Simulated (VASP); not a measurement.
# PbSe in VASP: further runs

The runs below take PbSe through relaxation of the atoms, with PBE.

Program: VASP 6.6.1. These are calculated values, not measurements. Logs are shortened: lines on timing, memory, paths and dates and some standing lists are left out, and cuts for length are marked.

### Step 1. The slab as given

The cell holds a slab with vacuum, 8 atoms: a = 4.327 Å, b = 4.327 Å, c = 23.180 Å, α = 90.00°, β = 90.00°, γ = 90.00°.

The cell was built by a generator and needn't be a form met in nature.

### Step 2. Relaxation of the atoms, PBE

The input, INCAR:

```
SYSTEM = PbSe
PREC     = Accurate       ! precision mode
ENCUT    = 520            ! plane-wave cutoff, eV
EDIFF    = 1E-6           ! SCF threshold, eV
ISMEAR   = 0              ! smearing method
SIGMA    = 0.03           ! smearing width, eV
LREAL    = .FALSE.        ! projectors in reciprocal space
LASPH    = .TRUE.         ! aspherical terms in the spheres
NELM     = 120            ! most SCF steps
ALGO     = Fast           ! electronic algorithm
ISIF     = 2              ! what is computed and relaxed
LWAVE    = .FALSE.        ! write WAVECAR
LCHARG   = .FALSE.        ! write CHGCAR
LDIPOL   = .TRUE.       
IDIPOL   = 3            
DIPOL    = 0.5 0.5 0.500
GGA      = PE             ! functional
IBRION   = 2              ! ionic algorithm
NSW      = 90             ! ionic steps
EDIFFG   = -0.01          ! ionic threshold
KPAR     = 2
```

The input, KPOINTS:

```
Automatic mesh
0
G
  6 6 1
  0 0 0
```

The input, POSCAR:

```
PbSe
1.0
    4.3274935000      0.0000000000      0.0000000000
    0.0000000000      4.3274935000      0.0000000000
    0.0000000000      0.0000000000     23.1800000000
Pb Se
4 4
Direct
    0.0000000000      0.0000000000      0.3019844700
    0.5000000000      0.5000000000      0.4339948200
    0.0000000000      1.0000000000      0.5660051800
    0.5000000000      0.5000000000      0.6980155300
    0.5000000000      0.5000000000      0.3019844700
    0.0000000000      1.0000000000      0.4339948200
    0.5000000000      0.5000000000      0.5660051800
    0.0000000000      1.0000000000      0.6980155300
```

Potentials or basis: VASP PAW PBE potentials, release 64 (Pb_d, Se).

Launch:

```bash
$ cat potpaw_PBE.64/Pb_d/POTCAR potpaw_PBE.64/Se/POTCAR > POTCAR
$ mpirun -np 2 vasp_std > vasp.out
```

OUTCAR:

```text
SYSTEM = PbSe
   PREC = Accurate
   ENCUT = 520
   EDIFF = 1E-6
   ISMEAR = 0
   LREAL = .FALSE.
   LASPH = .TRUE.
   NELM = 120
   ISIF = 2
   GGA = PE
   IBRION = 2
   NSW = 90
   EDIFFG = -0.01

 ion  position               nearest neighbor table
   1  0.000  0.000  0.302-   6 3.06   5 3.06   5 3.06   5 3.06   5 3.06
   2  0.500  0.500  0.434-   5 3.06   6 3.06   6 3.06   6 3.06   6 3.06   7 3.06
   3  0.000  0.000  0.566-   8 3.06   7 3.06   7 3.06   7 3.06   7 3.06   6 3.06
   4  0.500  0.500  0.698-   7 3.06   8 3.06   8 3.06   8 3.06   8 3.06
   5  0.500  0.500  0.302-   2 3.06   1 3.06   1 3.06   1 3.06   1 3.06
   6  0.000  0.000  0.434-   1 3.06   2 3.06   2 3.06   2 3.06   2 3.06   3 3.06
   7  0.500  0.500  0.566-   4 3.06   3 3.06   3 3.06   3 3.06   3 3.06   2 3.06
   8  0.000  0.000  0.698-   3 3.06   4 3.06   4 3.06   4 3.06   4 3.06

  LATTYP: Found a simple tetragonal cell.
 ALAT       =     4.3274935000
 C/A-ratio  =     5.3564494089

  Lattice vectors:

 A1 = (   4.3274935000,   0.0000000000,   0.0000000000)
 A2 = (   0.0000000000,   4.3274935000,   0.0000000000)
 A3 = (   0.0000000000,   0.0000000000,  23.1800000000)

Analysis of symmetry for initial positions (statically):
=====================================================================
 Subroutine PRICEL returns:
 Original cell was already a primitive cell.

 Routine SETGRP: Setting up the symmetry group for a
 simple tetragonal supercell.

 Subroutine GETGRP returns: Found 16 space group operations
 (whereof  8 operations were pure point group operations)
 out of a pool of 16 trial point group operations.

The static configuration has the point symmetry C_4v.
 The point group associated with its full space group is D_4h.

Analysis of symmetry for dynamics (positions and initial velocities):
=====================================================================
 Subroutine PRICEL returns:
 Original cell was already a primitive cell.

 Routine SETGRP: Setting up the symmetry group for a
 simple tetragonal supercell.

 Subroutine GETGRP returns: Found 16 space group operations
 (whereof  8 operations were pure point group operations)
 out of a pool of 16 trial point group operations.

The dynamic configuration has the point symmetry C_4v.
 The point group associated with its full space group is D_4h.

 Subroutine INISYM returns: Found 16 space group operations
 (whereof  8 operations are pure point group operations),
 and found     1 'primitive' translations

----------------------------------------------------------------------------------------

                                     Primitive cell

  volume of cell :     434.0965

  direct lattice vectors                    reciprocal lattice vectors
     4.327493500  0.000000000  0.000000000     0.231080647  0.000000000  0.000000000
     0.000000000  4.327493500  0.000000000     0.000000000  0.231080647  0.000000000
     0.000000000  0.000000000 23.180000000     0.000000000  0.000000000  0.043140638

  length of vectors
     4.327493500  4.327493500 23.180000000     0.231080647  0.231080647  0.043140638

  position of ions in fractional coordinates (direct lattice)
     0.000000000  0.000000000  0.301984470
     0.500000000  0.500000000  0.433994820
     0.000000000  0.000000000  0.566005180
     0.500000000  0.500000000  0.698015530
     0.500000000  0.500000000  0.301984470
     0.000000000  0.000000000  0.433994820
     0.500000000  0.500000000  0.566005180
     0.000000000  0.000000000  0.698015530

  ion indices of the primitive-cell ions
   primitive index   ion index
                 1           1
                 2           2
                 3           3
                 4           4
                 5           5
                 6           6
                 7           7
                 8           8

----------------------------------------------------------------------------------------

 KPOINTS: Automatic mesh

Automatic generation of k-mesh.
 Grid dimensions read from file:
 generate k-points for:    6    6    1

 Generating k-lattice:

  Cartesian coordinates                     Fractional coordinates (reciprocal lattice)
     0.038513441  0.000000000  0.000000000     0.166666667  0.000000000  0.000000000
     0.000000000  0.038513441  0.000000000     0.000000000  0.166666667  0.000000000
     0.000000000  0.000000000  0.043140638     0.000000000  0.000000000  1.000000000

  Length of vectors
     0.038513441  0.038513441  0.043140638

  Shift w.r.t. Gamma in fractional coordinates (k-lattice)
     0.000000000  0.000000000  0.000000000

 Subroutine IBZKPT returns following result:
 ===========================================

 Found     10 irreducible k-points:

 Following reciprocal coordinates:
            Coordinates               Weight
  0.000000  0.000000  0.000000      1.000000
  0.166667  0.000000  0.000000      4.000000
  0.333333  0.000000  0.000000      4.000000
  0.500000  0.000000  0.000000      2.000000
  0.166667  0.166667  0.000000      4.000000
  0.333333  0.166667  0.000000      8.000000
  0.500000  0.166667  0.000000      4.000000
  0.333333  0.333333  0.000000      4.000000
  0.500000  0.333333  0.000000      4.000000
  0.500000  0.500000  0.000000      1.000000
   k-points           NKPTS =     10   k-points in BZ     NKDIM =     10   number of bands    NBANDS=     48
   number of dos      NEDOS =    301   number of ions     NIONS =      8
   total plane-waves  NPLWV = 184320
   dimension x,y,z NGX =    32 NGY =   32 NGZ =  180
   dimension x,y,z NGXF=    64 NGYF=   64 NGZF=  360
   ions per type =               4   4
   NGX,Y,Z   is equivalent  to a cutoff of  12.29, 12.29, 12.91 a.u.
   NGXF,Y,Z  is equivalent  to a cutoff of  24.59, 24.59, 25.82 a.u.
 SYSTEM =  PbSe
   PREC   = accura    normal or accurate (medium, high low for compatibility)
   ISTART =      0    job   : 0-new  1-cont  2-samecut
   ICHARG =      2    charge: 1-file 2-atom 10-const
   ISPIN  =      1    spin polarized calculation?
   LNONCOLLINEAR =      F non collinear calculations
   LSORBIT =      F    spin-orbit coupling
   LASPH  =      T    aspherical Exc in radial PAW
   ENCUT  =  520.0 eV  38.22 Ry    6.18 a.u.   8.05  8.05 43.10*2*pi/ulx,y,z
   NELM   =    120;   NELMIN=  2; NELMDL= -5     # of ELM steps
   EDIFF  = 0.1E-05   stopping-criterion for ELM
   LREAL  =      F    real-space projection
   EDIFFG = -.1E-01   stopping-criterion for IOM
   NSW    =     90    number of steps for IOM
   IBRION =      2    ionic relax: 0-MD 1-quasi-New 2-CG
   NFREE  =      1    steps in history (QN), initial steepest desc. (CG)
   ISIF   =      2    stress and relaxation
   ISYM   =      2    0-nonsym 1-usesym 2-fastsym
   POTIM  = 0.5000    time-step for ionic-motion
   TEBEG  =    0.0;   TEEND  =   0.0 temperature during run
   PSTRESS=    0.0 pullay stress
   NELECT =      80.0000    total number of electrons
   NUPDOWN=      -1.0000    fix difference up-down
   EMIN   =  10.00;   EMAX   =-10.00  energy-range for DOS
   EFERMI =   0.00;   METHOD = LEGACY
   ISMEAR =     0;   SIGMA  =   0.03  broadening in eV -4-tet -1-fermi 0-gaus
   EFERMI_NEDOS =   21; number of points for ismear=-14 and -15
   IALGO  =     68    algorithm
   IMIX   =      4    mixing-type and parameters
     AMIX     =   0.40;   BMIX     =  1.00
     AMIX_MAG =   1.60;   BMIX_MAG =  1.00
  volume/ion in A,a.u.               =      54.26       366.18
  Fermi-wavevector in a.u.,A,eV,Ry     =   0.931628  1.760522 11.808925  0.867932
  Thomas-Fermi vector in A             =   2.058142
   LORBIT       =      0    0 simple, 1 ext, 2 COOP (PROOUT), +10 PAW based schemes
   GGA     = PE    functional components
   LHFCALC =     F    Hartree Fock is set to
   AEXX    =    0.0000 exact exchange contribution
   IVDW    =     0    specifies the selected vdW correction
   LEPSILON=     F    determine dielectric tensor
   LRPA    =     F    only Hartree local field effects (RPA)
 conjugate gradient relaxation of ions
 non-spin polarized calculation
 RMM-DIIS sequential band-by-band and
 Gauss-broadening in eV      SIGMA  =   0.03
  energy-cutoff  :      520.00
  volume of cell :      434.10
 maximum number of plane-waves:     11816
   NGX = 17   NGY = 17   NGZ = 87

--------------------------------------- Ionic step        1  -------------------------------------------

 number of electron      80.0000019 magnetization

 Free energy of the ion-electron system (eV)
  ---------------------------------------------------
  ext. energy  EPLUGINS =         0.00000000
  ---------------------------------------------------
  free energy    TOTEN  =       -32.25162744 eV

  energy without entropy =      -32.25162744  energy(sigma->0) =      -32.25162744

------------------------ aborting loop because EDIFF is reached ----------------------------------------

  FORCE on cell =-STRESS in cart. coord.  units (eV):
  Direction    XX          YY          ZZ          XY          YZ          ZX
  --------------------------------------------------------------------------------------
  -------------------------------------------------------------------------------------
  Total        2.1304582      2.1304582     -0.6833265      0.0000000     -0.0000000     -0.0000000
  in kB        7.8631637      7.8631637     -2.5220434      0.0000000     -0.0000000     -0.0000000
  external PRESSURE =       4.4014280 kB  Pullay stress =       0.0000000 kB
[... 107 lines left out ...]
  FREE ENERGIE OF THE ION-ELECTRON SYSTEM (eV)
  ---------------------------------------------------
  free  energy   TOTEN  =       -32.3535258515 eV

  energy  without entropy=      -32.3535258515  energy(sigma->0) =      -32.35352585

[... ionic steps 4 to 13 ...]

--------------------------------------- Ionic step       14  -------------------------------------------

 number of electron      80.0000026 magnetization

------------------------ aborting loop because EDIFF is reached ----------------------------------------
[... 73 lines left out ...]
  FREE ENERGIE OF THE ION-ELECTRON SYSTEM (eV)
  ---------------------------------------------------
  free  energy   TOTEN  =       -32.3726491939 eV

  energy  without entropy=      -32.3726491939  energy(sigma->0) =      -32.37264919

 dipolmoment           0.000000      0.000000      0.000000 electrons x Angstroem

--------------------------------------- Ionic step       16  -------------------------------------------

 number of electron      80.0000026 magnetization

 dipolmoment           0.000000      0.000000     -0.000000 electrons x Angstroem

 Free energy of the ion-electron system (eV)
  ---------------------------------------------------
  ext. energy  EPLUGINS =         0.00000000
  ---------------------------------------------------
  free energy    TOTEN  =       -32.37270092 eV

  energy without entropy =      -32.37270092  energy(sigma->0) =      -32.37270092

 E-fermi :   0.5463     XC(G=0):  -5.5599

 val. band max:        0.3640359042   @ k =   0.5000   0.0000   0.0000
 cond. band min:       1.4934515488   @ k =   0.5000   0.0000   0.0000
 fundamental gap:      1.1294156447
 Fermi energy:         0.5462584094

 k-point     1 :       0.0000    0.0000    0.0000
  band No.  band energies     occupation
      1     -16.2787      2.00000
      2     -16.2698      2.00000
      3     -16.1682      2.00000
      4     -16.1682      2.00000
      5     -16.1678      2.00000
      6     -16.1678      2.00000
[... 499 lines left out ...]
     47       5.4006      0.00000
     48       5.4006      0.00000

------------------------ aborting loop because EDIFF is reached ----------------------------------------

 vacuum level on the upper side and lower side of the slab       (xc-potential included)        -0.176        -0.176

  FORCE on cell =-STRESS in cart. coord.  units (eV):
  Direction    XX          YY          ZZ          XY          YZ          ZX
  --------------------------------------------------------------------------------------
  -------------------------------------------------------------------------------------
  Total        3.0949687      3.0949687      0.0224944      0.0000000     -0.0000000      0.0000000
  in kB       11.4230102     11.4230102      0.0830229      0.0000000     -0.0000000      0.0000000
  external PRESSURE =       7.6430144 kB  Pullay stress =       0.0000000 kB
[... 23 lines left out ...]
  FREE ENERGIE OF THE ION-ELECTRON SYSTEM (eV)
  ---------------------------------------------------
  free  energy   TOTEN  =       -32.3727009245 eV

  energy  without entropy=      -32.3727009245  energy(sigma->0) =      -32.37270092

 reached required accuracy - stopping structural energy minimisation

 vacuum level on the upper side and lower side of the slab         4.682         4.682
```

Run time: 29 min. Hardware: 2 MPI ranks of Intel Xeon Platinum 8488C (Sapphire Rapids), shared host; peak memory 0.56 GiB.

Results:

- Free energy: -32.3727 eV
- Energy gained by relaxing: 15.1 meV/atom
- Ionic steps: 16
- Largest force after relaxing: 0.009 eV/Å
- Band gap on the k mesh: 1.13 eV, direct

Forces in eV/Å, atoms in the order of the input:
```
Pb   0.000  0.000 -0.009
Pb   0.000  0.000 -0.005
Pb   0.000  0.000  0.005
Pb   0.000  0.000  0.009
Se   0.000  0.000  0.004
Se   0.000  0.000  0.000
Se   0.000  0.000  0.000
Se   0.000  0.000 -0.004
```

The path:
```csv
step,energy change (eV),largest force (eV/Å),pressure (GPa)
1,0.0000,0.4058,0.44
2,-0.0352,0.3349,0.48
3,-0.1019,0.1983,0.69
4,0.0073,0.8087,1.63
5,-0.1094,0.1568,0.82
6,-0.1100,0.1350,0.86
7,-0.1143,0.0616,0.86
8,-0.1153,0.0728,0.87
9,-0.1153,0.0817,0.87
10,-0.1167,0.0665,0.85
11,-0.1196,0.0276,0.80
12,-0.1199,0.0502,0.69
13,-0.1207,0.0263,0.74
14,-0.1210,0.0117,0.76
15,-0.1210,0.0115,0.76
16,-0.1211,0.0093,0.76
```

Final structure:
```cif
data_structure
_symmetry_space_group_name_H-M 'P 1'
_symmetry_Int_Tables_number 1
_cell_length_a 4.3275
_cell_length_b 4.3275
_cell_length_c 23.1800
_cell_angle_alpha 90.000
_cell_angle_beta 90.000
_cell_angle_gamma 90.000
_cell_volume 434.10
loop_
_atom_site_label
_atom_site_type_symbol
_atom_site_fract_x
_atom_site_fract_y
_atom_site_fract_z
_atom_site_occupancy
Pb1 Pb 0.00000 0.00000 0.30382 1
Pb2 Pb 0.50000 0.50000 0.42655 1
Pb3 Pb 0.00000 0.00000 0.57345 1
Pb4 Pb 0.50000 0.50000 0.69618 1
Se1 Se 0.50000 0.50000 0.30015 1
Se2 Se 0.00000 0.00000 0.42897 1
Se3 Se 0.50000 0.50000 0.57103 1
Se4 Se 0.00000 0.00000 0.69985 1
```

Levels at points of the mesh, in eV from the valence-band top:
```tsv
k point	band 36	band 37	band 38	band 39	band 40	band 41	band 42	band 43	band 44	band 45
(0.00, 0.00, 0.00)	-1.79	-1.60	-1.60	-0.99	-0.73	1.89	2.81	3.93	4.16	4.24
(0.50, 0.00, 0.00)	-0.98	-0.23	-0.23	0.00	0.00	1.13	1.13	1.53	1.53	2.22
(0.50, 0.50, 0.00)	-3.04	-2.19	-2.19	-1.10	-1.10	2.79	2.79	4.35	4.35	4.43
```

Caveat: spin-orbit coupling is left out, which as a rule narrows the gap of such compounds by several tenths of an eV; without dispersion, layers of such crystals drift apart on relaxing, which shifts levels and gaps; volumes and pressures include the vacuum.

### Step 3. Relaxation of the atoms, PBE

The input, INCAR:

```
SYSTEM = PbSe
  PREC = Accurate
  ENCUT = 520
  EDIFF = 1E-6
  ISMEAR = 0
  SIGMA = 0.03
  LREAL = .FALSE.
  LASPH = .TRUE.
  NELM = 120
  ALGO = Normal
  ISIF = 2
  LWAVE = .FALSE.
  LCHARG = .FALSE.
  LDIPOL = .TRUE.
  IDIPOL = 3
  DIPOL = 0.5 0.5 0.500
  GGA = PE
  IBRION = 2
  NSW = 90
  EDIFFG = -0.01
  KPAR = 2
```

KPOINTS is that of step 2.

POSCAR is that of step 2.

Potentials or basis: VASP PAW PBE potentials, release 64 (Pb_d, Se).

Launch:

```bash
$ cat potpaw_PBE.64/Pb_d/POTCAR potpaw_PBE.64/Se/POTCAR > POTCAR
$ mpirun -np 2 vasp_std > vasp.out
```

It took 11 min on 2 MPI ranks of Intel Xeon 6975P-C (Granite Rapids), shared host; peak memory 0.57 GiB.

It converged, with:

```yaml
Free_energy: -32.3728 eV
Energy_gained_by_relaxing: 15.1 meV/atom
Ionic_steps: 17
Largest_force_after_relaxing: 0.005 eV/Å
Band_gap_on_the_k_mesh: 1.14 eV, direct
```

Forces on the atoms (eV/Å):
```
Pb   0.000  0.000 -0.005
Pb   0.000  0.000  0.000
Pb   0.000  0.000  0.000
Pb   0.000  0.000  0.005
Se   0.000  0.000  0.002
Se   0.000  0.000  0.001
Se   0.000  0.000 -0.001
Se   0.000  0.000 -0.002
```

Step by step:
```csv
step,energy change (eV),largest force (eV/Å),pressure (GPa)
1,0.0000,0.4058,0.44
2,-0.0352,0.3371,0.48
3,-0.1019,0.2001,0.71
4,0.0073,0.8077,1.63
5,-0.1094,0.1555,0.82
6,-0.1100,0.1376,0.86
7,-0.1143,0.0647,0.86
8,-0.1153,0.0802,0.87
9,-0.1167,0.0671,0.86
10,-0.1196,0.0266,0.80
11,-0.1201,0.0491,0.69
12,-0.1207,0.0241,0.73
13,-0.1210,0.0118,0.76
14,-0.1210,0.0110,0.76
15,-0.1211,0.0102,0.76
16,-0.1211,0.0104,0.76
17,-0.1211,0.0053,0.76
```

Final structure:
```
Pb Se
1.0
     4.32749    0.00000    0.00000
     0.00000    4.32749    0.00000
     0.00000    0.00000   23.18000
Pb Se
4 4
Direct
  0.00000 0.00000 0.30367
  0.50000 0.50000 0.42648
  0.00000 0.00000 0.57352
  0.50000 0.50000 0.69633
  0.50000 0.50000 0.30013
  0.00000 0.00000 0.42882
  0.50000 0.50000 0.57118
  0.00000 0.00000 0.69987
```

Levels at points of the mesh, in eV from the valence-band top:
```
           k point  band 38  band 39  band 40  band 41  band 42  band 43
(0.00, 0.00, 0.00)    -1.60    -0.98    -0.72     1.89     2.81     3.94
(0.50, 0.00, 0.00)    -0.23     0.00     0.00     1.14     1.14     1.54
(0.50, 0.50, 0.00)    -2.19    -1.10    -1.10     2.79     2.79     4.36
```

Caveat: spin-orbit coupling is left out, which as a rule narrows the gap of such compounds by several tenths of an eV; without dispersion, layers of such crystals drift apart on relaxing, which shifts levels and gaps; volumes and pressures include the vacuum.
